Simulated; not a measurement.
TiH2: rattling a relaxed structure

It was reached by relaxing an invented guess, and it needn't be the stable form of this composition.

The calculation used DFT PBE, scalar-relativistic, plane waves, PAW. Plane waves to 420 eV, a k mesh through Γ of 16×16×16 on the computed 3-atom cell and Gaussian smearing (0.10 eV); no spin polarisation.

The cell below (3 atoms, space group P4/mmm (No. 123)) is relaxed within its symmetry.

```yaml
crystal:
  lattice:
    - [2.91871, 0.00000, 0.00000]
    - [0.00000, 2.91871, 0.00000]
    - [0.00000, 0.00000, 2.73433]
  atoms:
    - { symbol: Ti, position: [0.00000, 0.00000, 0.00000] }
    - { symbol: H, position: [0.00000, 0.50000, 0.50000] }
    - { symbol: H, position: [0.50000, 0.00000, 0.50000] }
```

For the test a repeat of it with 6 atoms (edges 2.73, 2.92, 5.84 Å) was strained at random (σ = 1.5 % a component), the atoms were moved at random (σ = 0.10 Å), and all was relaxed again on a coarse 8×8×4 mesh (in the run’s order of axes) with 0.20 eV smearing, with no symmetry imposed.

Question: Does it come back?

Answer: It returns, within 1 meV/atom of the unmoved cell on that mesh and with the same symmetry when read at 0.1 Å. No instability shows in this cell; modes of other wave vectors, which need another repeat, aren't tested.

Wall-clock times, where recorded: PBE single point (6 atoms), 5.9 s; PBE cell relaxation (2 runs, 3 to 6 atoms), 48 s to 1.9 min each. They ran on one thread of Arm Neoverse N1. Each time covers all that its run computed. The hosts were shared, so the times are rough. The program was a development build.
